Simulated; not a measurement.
# O on Cu(100): change of the work function, part 2 of 6

How does O on the hollow site change the work function of Cu(100) as the layer fills?

Plane-wave DFT, PBE, built-in PAW (the session's first sound run).

So far, work function, upper face (eV): step 2 (the clean slab) 4.57.

## Step 3: Adsorbate added, k-mesh 4×4×1, coverage 0.111 ML

System of this step: Cu36O (O/Cu(100)). The cell holds 37 atoms: 36 Cu and 1 O. Its edges and angles: a = 7.658 Å, b = 7.658 Å, c = 24.232 Å, α = 90.0°, β = 90.0°, γ = 90.0°. Vacuum lies along c.

The clean slab as it ended is repeated in the plane and the adsorbate is set on one face; the cell's size fixes the coverage, and the k-mesh shrinks with it to keep the sampling density about even. Adsorbate and upper layers relax, since the dipole depends on the height.

Input file input.yaml:

```yaml
crystal:
  lattice:
    - [7.6579664403, 0.0, 0.0]
    - [0.0, 7.6579664403, 0.0]
    - [0.0, 0.0, 24.2318336866]
  atoms:
    - { symbol: Cu, position: [0.1666666667, 0.1666666667, 0.3714122553] }
    - { symbol: Cu, position: [0.0, 0.0, 0.4459010465] }
    - { symbol: Cu, position: [0.1666666667, 0.1666666667, 0.5216827619] }
    - { symbol: Cu, position: [0.0, 0.0, 0.5950011722] }
    - { symbol: Cu, position: [0.1666666667, 0.5, 0.3714122553] }
    - { symbol: Cu, position: [0.0, 0.3333333333, 0.4459010465] }
    - { symbol: Cu, position: [0.1666666667, 0.5, 0.5216827619] }
    - { symbol: Cu, position: [0.0, 0.3333333333, 0.5950011722] }
    - { symbol: Cu, position: [0.1666666667, 0.8333333333, 0.3714122553] }
    - { symbol: Cu, position: [0.0, 0.6666666667, 0.4459010465] }
    - { symbol: Cu, position: [0.1666666667, 0.8333333333, 0.5216827619] }
    - { symbol: Cu, position: [0.0, 0.6666666667, 0.5950011722] }
    - { symbol: Cu, position: [0.5, 0.1666666667, 0.3714122553] }
    - { symbol: Cu, position: [0.3333333333, 0.0, 0.4459010465] }
    - { symbol: Cu, position: [0.5, 0.1666666667, 0.5216827619] }
    - { symbol: Cu, position: [0.3333333333, 0.0, 0.5950011722] }
    - { symbol: Cu, position: [0.5, 0.5, 0.3714122553] }
    - { symbol: Cu, position: [0.3333333333, 0.3333333333, 0.4459010465] }
    - { symbol: Cu, position: [0.5, 0.5, 0.5216827619] }
    - { symbol: Cu, position: [0.3333333333, 0.3333333333, 0.5950011722] }
    - { symbol: Cu, position: [0.5, 0.8333333333, 0.3714122553] }
    - { symbol: Cu, position: [0.3333333333, 0.6666666667, 0.4459010465] }
    - { symbol: Cu, position: [0.5, 0.8333333333, 0.5216827619] }
    - { symbol: Cu, position: [0.3333333333, 0.6666666667, 0.5950011722] }
    - { symbol: Cu, position: [0.8333333333, 0.1666666667, 0.3714122553] }
    - { symbol: Cu, position: [0.6666666667, 0.0, 0.4459010465] }
    - { symbol: Cu, position: [0.8333333333, 0.1666666667, 0.5216827619] }
    - { symbol: Cu, position: [0.6666666667, 0.0, 0.5950011722] }
    - { symbol: Cu, position: [0.8333333333, 0.5, 0.3714122553] }
    - { symbol: Cu, position: [0.6666666667, 0.3333333333, 0.4459010465] }
    - { symbol: Cu, position: [0.8333333333, 0.5, 0.5216827619] }
    - { symbol: Cu, position: [0.6666666667, 0.3333333333, 0.5950011722] }
    - { symbol: Cu, position: [0.8333333333, 0.8333333333, 0.3714122553] }
    - { symbol: Cu, position: [0.6666666667, 0.6666666667, 0.4459010465] }
    - { symbol: Cu, position: [0.8333333333, 0.8333333333, 0.5216827619] }
    - { symbol: Cu, position: [0.6666666667, 0.6666666667, 0.5950011722] }
    - { symbol: O, position: [0.1666666667, 0.1666666667, 0.6285877447] }
kpoints:
  mp_grid: { grid: [4, 4, 1] }
hamiltonian:
  xc: pbe
scf:
  occupations: { method: fermi_dirac, width: 0.1 }
  convergence: { dr2_threshold: 1.0e-08 }
efield:
  axis: 3
  dipole_correction: true
  ramp_position: 0.97
  ramp_width: 0.06
relax:
  f_tol: 0.02
  max_steps: 60
  constraints:
    - { sites: [0, 1, 4, 5, 8, 9, 12, 13, 16, 17, 20, 21, 24, 25, 28, 29, 32, 33] }
output:
  bader: true
  write_potential: true
  write_density: true
  volumetric_format: npy
```

The run is started by

```sh
> dft run input.yaml --threads 4 --pin off --max-ram 12288MiB --backend cpu --events-out ev --progress --plain --runs-dir out
```

Numbers of over 12 decimals in the logs are rounded to 6 here.

Output:

```text
[...]
Crystal: 37 atoms, lattice volume = 1421.063 Å³
Basis set: ecut = 420 eV, 27789 PW (Γ), exchange–correlation on 108×108×324 points (8 copies of the dense FFT grid, shifted against one another)
Bands: 414, of which v1, the nominal top of the filled ones, is band 345 counted from 1 (344 counted from 0)
Symmetry: 8 space group operations
[...]
k-points: 6 of 16
[...]
SCF iter   1: F=—  HF=-239062.254810 eV  |F-HF|=—  |Δ(HF+E_count)|=         —  Δρ=2.83e-3  dr2=1.88e-1  ethr=1.77e-3  p=-0.061 e·Å  D=-7.72e-3 V/Å  ΔV_dip=0.19 eV  dr2_dipole=7.16e-4  V_vac-E_F(+/−)=4.67/4.48 eV  ⟨swp⟩=7.5  Hψ=10606  notcnv=0  defer=179
[...]
SCF iter  13: F=-239062.279163 eV  HF=-239062.279163 eV  |F-HF|=4.17e-8  |Δ(HF+E_count)|=   8.78e-8  Δρ=7.47e-7  dr2=6.83e-9  ethr=1.45e-12  p=-0.060 e·Å  D=-7.61e-3 V/Å  ΔV_dip=0.18 eV  dr2_dipole=6.25e-10  V_vac-E_F(+/−)=4.73/4.55 eV  ⟨swp⟩=8.5  Hψ=15515  notcnv=0
SCF 1 converged in 13 iterations: F = -239062.279163 eV  dr2 = 6.83e-9
[...]
relax step   1: F+E_penalty+E_count = -239062.27916326 eV  Δ(F+E_penalty+E_count) = +0.000e0 eV  max|allowed force component| = 8.656e-1 eV/Å  Δτ_max = 0.0000 Å  (13 SCF iters, accepted)
[...]
SCF iter  10: F=-239062.331444 eV  HF=-239062.331444 eV  |F-HF|=8.81e-8  |Δ(HF+E_count)|=   4.46e-8  Δρ=7.18e-7  dr2=7.00e-9  ethr=1.45e-12  p=-0.063 e·Å  D=-8.04e-3 V/Å  ΔV_dip=0.19 eV  dr2_dipole=2.88e-12  V_vac-E_F(+/−)=4.74/4.55 eV  ⟨swp⟩=9.2  Hψ=16363  notcnv=0
SCF 2 converged in 10 iterations: F = -239062.331444 eV  dr2 = 7.00e-9
relax step   2: F+E_penalty+E_count = -239062.33144385 eV  Δ(F+E_penalty+E_count) = -5.228e-2 eV  max|allowed force component| = 5.663e-1 eV/Å  Δτ_max = 0.0233 Å  (10 SCF iters, accepted)
SCF iter   1: F=—  HF=-239062.388184 eV  |F-HF|=—  |Δ(HF+E_count)|=         —  Δρ=2.38e-3  dr2=3.85e-2  ethr=6.05e-5  p=-0.063 e·Å  D=-8.04e-3 V/Å  ΔV_dip=0.19 eV  dr2_dipole=2.81e-4  V_vac-E_F(+/−)=4.75/4.55 eV  ⟨swp⟩=5.3  Hψ=7119  notcnv=0  defer=280
[...]
SCF iter  11: F=-239062.374433 eV  HF=-239062.374433 eV  |F-HF|=1.60e-7  |Δ(HF+E_count)|=   9.85e-8  Δρ=5.76e-7  dr2=5.10e-9  ethr=1.45e-12  p=-0.068 e·Å  D=-8.68e-3 V/Å  ΔV_dip=0.21 eV  dr2_dipole=1.26e-9  V_vac-E_F(+/−)=4.76/4.55 eV  ⟨swp⟩=8.5  Hψ=15581  notcnv=0
SCF 3 converged in 11 iterations: F = -239062.374433 eV  dr2 = 5.10e-9
relax step   3: F+E_penalty+E_count = -239062.37443298 eV  Δ(F+E_penalty+E_count) = -4.299e-2 eV  max|allowed force component| = 4.927e-2 eV/Å  Δτ_max = 0.0476 Å  (11 SCF iters, accepted)
SCF iter   1: F=—  HF=-239062.374420 eV  |F-HF|=—  |Δ(HF+E_count)|=         —  Δρ=4.90e-4  dr2=1.65e-3  ethr=2.30e-6  p=-0.068 e·Å  D=-8.68e-3 V/Å  ΔV_dip=0.21 eV  dr2_dipole=9.38e-7  V_vac-E_F(+/−)=4.76/4.55 eV  ⟨swp⟩=4.2  Hψ=6712  notcnv=0  defer=265
[...]
SCF iter   9: F=-239062.375149 eV  HF=-239062.375149 eV  |F-HF|=4.74e-8  |Δ(HF+E_count)|=   4.08e-7  Δρ=5.19e-7  dr2=4.05e-9  ethr=1.45e-12  p=-0.066 e·Å  D=-8.36e-3 V/Å  ΔV_dip=0.20 eV  dr2_dipole=2.48e-11  V_vac-E_F(+/−)=4.75/4.55 eV  ⟨swp⟩=7.5  Hψ=17175  notcnv=0
SCF 4 converged in 9 iterations: F = -239062.375149 eV  dr2 = 4.05e-9
relax step   4: F+E_penalty+E_count = -239062.37514879 eV  Δ(F+E_penalty+E_count) = -7.158e-4 eV  max|allowed force component| = 8.181e-3 eV/Å  Δτ_max = 0.0105 Å  (9 SCF iters, accepted)
NSCF: frozen V_eff on 6 k-points
the search or the solves at the SCF's close seem to have found levels that the self-consistency loop had missed (the run counts 7). By its estimate they hold under 1e-12 electrons; where the run keeps them, the occupations were computed again with them
[...]
SCF converged after 9 iterations
Free energy (F): -239062.375149 eV
[...]
Internal energy: -239061.922678 eV  (E = F + TS)
E sigma→0 (E₀):  -239062.148913 eV
Entropy (-TS):   -0.452471 eV (-12.229 meV/atom)
Fermi energy:    1.857311 eV
Dipole field:    D = -0.008360 V/Å  (p = -0.065651 e·Å, saw-weighted, corrected)
Work function:   Φ+ = 4.7500 eV   Φ− = 4.5474 eV
[...]
--- Forces (eV/Å), atoms counted from 1 ---
  atom   1  Cu    -0.00000000     0.00000000     0.09167921
  atom   2  Cu    -0.06218965    -0.06218965    -0.15227923
  atom   3  Cu     0.00000000     0.00000000     0.00028180
  atom   4  Cu    -0.00248682    -0.00248682    -0.00818079
  atom   5  Cu     0.00000000    -0.00053219     0.11638367
  atom   6  Cu    -0.06218965     0.06218965    -0.15227923
  atom   7  Cu     0.00000000    -0.00339850     0.00135168
  atom   8  Cu    -0.00248682     0.00248682    -0.00818079
  atom   9  Cu     0.00000000     0.00053219     0.11638367
  atom  10  Cu     0.01599735     0.00000000    -0.09760407
  atom  11  Cu     0.00000000     0.00339850     0.00135168
  atom  12  Cu     0.00167993     0.00000000     0.00066132
  atom  13  Cu    -0.00053219     0.00000000     0.11638367
  atom  14  Cu     0.06218965    -0.06218965    -0.15227923
  atom  15  Cu    -0.00339850     0.00000000     0.00135168
  atom  16  Cu     0.00248682    -0.00248682    -0.00818079
  atom  17  Cu     0.00560010     0.00560010     0.10820332
  atom  18  Cu     0.06218965     0.06218965    -0.15227923
  atom  19  Cu    -0.00103397    -0.00103397    -0.00203386
  atom  20  Cu     0.00248682     0.00248682    -0.00818079
  atom  21  Cu     0.00560010    -0.00560010     0.10820332
  atom  22  Cu    -0.01599735     0.00000000    -0.09760407
  atom  23  Cu    -0.00103397     0.00103397    -0.00203386
  atom  24  Cu    -0.00167993     0.00000000     0.00066132
  atom  25  Cu     0.00053219     0.00000000     0.11638367
  atom  26  Cu     0.00000000     0.01599735    -0.09760407
  atom  27  Cu     0.00339850     0.00000000     0.00135168
  atom  28  Cu     0.00000000     0.00167993     0.00066132
  atom  29  Cu    -0.00560010     0.00560010     0.10820332
  atom  30  Cu     0.00000000    -0.01599735    -0.09760407
  atom  31  Cu     0.00103397    -0.00103397    -0.00203386
  atom  32  Cu     0.00000000    -0.00167993     0.00066132
  atom  33  Cu    -0.00560010    -0.00560010     0.10820332
  atom  34  Cu    -0.00000000     0.00000000     0.03430354
  atom  35  Cu     0.00103397     0.00103397    -0.00203386
  atom  36  Cu    -0.00000000     0.00000000     0.00109374
  atom  37  O      0.00000000     0.00000000     0.00661171
  max |Σ_I F_I| component: 2.19e-5 eV/Å
--- Band table (eV; the first three rows and the last of 6) ---
  k-point 0: bands = [... 341 lower, 1.0444, 1.0889, 1.4402, 1.5726, 1.5730, 1.5730, 1.9009, 2.0382, ... 65 higher]
  k-point 1: bands = [... 341 lower, 1.1811, 1.3781, 1.6103, 1.6880, 1.8001, 1.8964, 1.9367, 2.0442, ... 65 higher]
  k-point 2: bands = [... 341 lower, 1.1798, 1.5383, 1.6026, 1.8417, 2.1158, 2.2705, 2.3100, 2.4708, ... 65 higher]
  k-point 5: bands = [... 341 lower, 2.1206, 2.1206, 2.1450, 2.1501, 2.1872, 2.1872, 2.2018, 2.8417, ... 65 higher]
--- Relaxed structure (4 steps of the walk, 4 accepted, 0 SCFs on fresh bases) ---
  F+E_penalty+E_count = -239062.37514879 eV   max|allowed force component| = 8.181e-3 eV/Å
  atoms:
    - { symbol: Cu, position: [0.166667, 0.166667, 0.3714122553] }
    - { symbol: Cu, position: [1.6666659794015235e-11, 1.6666659794015235e-11, 0.4459010465] }
    - { symbol: Cu, position: [0.166667, 0.166667, 0.518607] }
    - { symbol: Cu, position: [-0.00251164, -0.00251164, 0.597873] }
    - { symbol: Cu, position: [0.166667, 0.500000, 0.3714122553] }
    - { symbol: Cu, position: [1.6666659794015235e-11, 0.333333, 0.4459010465] }
    - { symbol: Cu, position: [0.166667, 0.498469, 0.521837] }
    - { symbol: Cu, position: [-0.00251164, 0.335845, 0.597873] }
    - { symbol: Cu, position: [0.166667, 0.833333, 0.3714122553] }
    - { symbol: Cu, position: [1.6666659794015235e-11, 0.666667, 0.4459010465] }
    - { symbol: Cu, position: [0.166667, 0.834864, 0.521837] }
    - { symbol: Cu, position: [-0.000569919, 0.666667, 0.594211] }
    - { symbol: Cu, position: [0.500000, 0.166667, 0.3714122553] }
    - { symbol: Cu, position: [0.333333, 1.6666659794015235e-11, 0.4459010465] }
    - { symbol: Cu, position: [0.498469, 0.166667, 0.521837] }
    - { symbol: Cu, position: [0.335845, -0.00251164, 0.597873] }
    - { symbol: Cu, position: [0.500000, 0.500000, 0.3714122553] }
    - { symbol: Cu, position: [0.333333, 0.333333, 0.4459010465] }
    - { symbol: Cu, position: [0.498526, 0.498526, 0.522351] }
    - { symbol: Cu, position: [0.335845, 0.335845, 0.597873] }
    - { symbol: Cu, position: [0.500000, 0.833333, 0.3714122553] }
    - { symbol: Cu, position: [0.333333, 0.666667, 0.4459010465] }
    - { symbol: Cu, position: [0.498526, 0.834808, 0.522351] }
    - { symbol: Cu, position: [0.333903, 0.666667, 0.594211] }
    - { symbol: Cu, position: [0.833333, 0.166667, 0.3714122553] }
    - { symbol: Cu, position: [0.666667, 1.6666659794015235e-11, 0.4459010465] }
    - { symbol: Cu, position: [0.834864, 0.166667, 0.521837] }
    - { symbol: Cu, position: [0.666667, -0.000569919, 0.594211] }
    - { symbol: Cu, position: [0.833333, 0.500000, 0.3714122553] }
    - { symbol: Cu, position: [0.666667, 0.333333, 0.4459010465] }
    - { symbol: Cu, position: [0.834808, 0.498526, 0.522351] }
    - { symbol: Cu, position: [0.666667, 0.333903, 0.594211] }
    - { symbol: Cu, position: [0.833333, 0.833333, 0.3714122553] }
    - { symbol: Cu, position: [0.666667, 0.666667, 0.4459010465] }
    - { symbol: Cu, position: [0.834808, 0.834808, 0.522351] }
    - { symbol: Cu, position: [0.666667, 0.666667, 0.595150] }
    - { symbol: O, position: [0.166667, 0.166667, 0.630306] }
--- Bader charges: 37 sites ---
  site symbol  charge [e]  shift [e]
     0     Cu     -0.0162     0.0001
     1     Cu      0.0237     0.0002
     2     Cu      0.0573     0.0000
     3     Cu      0.2204     0.0014
     4     Cu     -0.0227     0.0002
     5     Cu      0.0237     0.0002
     6     Cu      0.0163     0.0002
     7     Cu      0.2204     0.0014
     8     Cu     -0.0227     0.0002
     9     Cu      0.0217     0.0002
    10     Cu      0.0163     0.0002
    11     Cu     -0.0173     0.0001
    12     Cu     -0.0227     0.0002
    13     Cu      0.0237     0.0002
    14     Cu      0.0163     0.0002
    15     Cu      0.2204     0.0014
    16     Cu     -0.0211     0.0002
    17     Cu      0.0237     0.0002
    18     Cu      0.0178     0.0002
    19     Cu      0.2204     0.0014
    20     Cu     -0.0211     0.0002
    21     Cu      0.0217     0.0002
    22     Cu      0.0178     0.0002
    23     Cu     -0.0173     0.0001
    24     Cu     -0.0227     0.0002
    25     Cu      0.0217     0.0002
    26     Cu      0.0163     0.0002
    27     Cu     -0.0173     0.0001
    28     Cu     -0.0211     0.0002
    29     Cu      0.0217     0.0002
    30     Cu      0.0178     0.0002
    31     Cu     -0.0173     0.0001
    32     Cu     -0.0211     0.0002
    33     Cu      0.0192     0.0002
    34     Cu      0.0178     0.0002
    35     Cu      0.0008     0.0001
    36      O     -1.0160     0.0049
  estimated error of the sums over rays = 4.3e-4 e
```

Wall time 14 min (4 threads of Arm Neoverse V1, shared host); peak memory 8.6 GiB; 55 min of CPU time.

This run has no spin polarisation, although Cu can carry a moment.

The steps of the relaxation:

```
step  energy less that of the first step (eV)  largest force component (eV/Å)
   1                                   0.0000                          0.8656
   2                                  -0.0523                          0.5663
   3                                  -0.0953                          0.0493
   4                                  -0.0960                          0.0082
```

Forces are held to the 8 operations that the run works with; a distortion that breaks them can't arise in this run.

The atoms that moved most (Å):

```
atom      dx      dy      dz  length
Cu20   0.019   0.019   0.070   0.075
 Cu8  -0.019   0.019   0.070   0.075
Cu16   0.019  -0.019   0.070   0.075
 Cu4  -0.019  -0.019   0.070   0.075
 Cu3   0.000   0.000  -0.075   0.075
 O37   0.000   0.000   0.042   0.042
Cu35   0.011   0.011   0.016   0.023
Cu23  -0.011   0.011   0.016   0.023
```

Final coordinates:

```xyz
37
Lattice="7.6580 0.0000 0.0000 0.0000 7.6580 0.0000 0.0000 0.0000 24.2318" Properties=species:S:1:pos:R:3
Cu    1.2763    1.2763    9.0000
Cu    0.0000    0.0000   10.8050
Cu    1.2763    1.2763   12.5668
Cu   -0.0192   -0.0192   14.4876
Cu    1.2763    3.8290    9.0000
Cu    0.0000    2.5527   10.8050
Cu    1.2763    3.8173   12.6451
Cu   -0.0192    2.5719   14.4876
Cu    1.2763    6.3816    9.0000
Cu    0.0000    5.1053   10.8050
Cu    1.2763    6.3934   12.6451
Cu   -0.0044    5.1053   14.3988
Cu    3.8290    1.2763    9.0000
Cu    2.5527    0.0000   10.8050
Cu    3.8173    1.2763   12.6451
Cu    2.5719   -0.0192   14.4876
Cu    3.8290    3.8290    9.0000
Cu    2.5527    2.5527   10.8050
Cu    3.8177    3.8177   12.6575
Cu    2.5719    2.5719   14.4876
Cu    3.8290    6.3816    9.0000
Cu    2.5527    5.1053   10.8050
Cu    3.8177    6.3929   12.6575
Cu    2.5570    5.1053   14.3988
Cu    6.3816    1.2763    9.0000
Cu    5.1053    0.0000   10.8050
Cu    6.3934    1.2763   12.6451
Cu    5.1053   -0.0044   14.3988
Cu    6.3816    3.8290    9.0000
Cu    5.1053    2.5527   10.8050
Cu    6.3929    3.8177   12.6575
Cu    5.1053    2.5570   14.3988
Cu    6.3816    6.3816    9.0000
Cu    5.1053    5.1053   10.8050
Cu    6.3929    6.3929   12.6575
Cu    5.1053    5.1053   14.4216
O     1.2763    1.2763   15.2735
```

Numbers from this step:

```yaml
energy_at_zero_smearing: -239062.1489 eV
work_function_upper_face: 4.750 eV
work_function_lower_face: 4.547 eV
dipole_along_the_normal: -0.06565 e·Å
step_between_the_vacuum_levels: 0.2026 eV
```

Running mean over 1.805 Å of the planar mean; the ramp of the sawtooth is left out. Electron's electrostatic potential energy less the Fermi level against z:

z (Å), electron's electrostatic potential energy less the Fermi level (eV) and a bar from the least value:
```
        3       4.55 ##############################
        4       4.55 ##############################
        5       4.54 ##############################
        6       4.51 #############################
        7       4.07 ############################
        8      -1.45 ################
        9      -8.30 #
       10      -8.72 
       11      -8.72 
       12      -8.52 #
       13      -8.80 
       14      -8.75 
       15      -6.24 ######
       16       2.73 ##########################
       17       4.63 ##############################
       18       4.74 ##############################
       19       4.75 ##############################
       20       4.75 ##############################
       21       4.75 ##############################
```

The relaxation took 4 steps and lowered the energy by 0.096 eV; the largest force on the free atoms ends at 0.0082 eV/Å.

The covered face has 4.75 eV, +0.18 eV against the clean one; the bare back face has moved by -0.03 eV, a measure of how thin the slab is.

(Part 2 of 6 ends here.)

[Logs are printed without paths, hosts, clocks, repeated set-up lines and the standing remarks that a program may print on its own settings, such as how far it seeks lower states.]

[Hosts, paths, dates, database ids (printed as entryN), source tags and the programs' standing remarks are cut or masked in the printed files.]

[Maps of the electrostatic potential energy from the program leave out the sawtooth potential of an applied field or a dipole correction, so their vacuum need not be flat; planar profiles and work functions include it.]
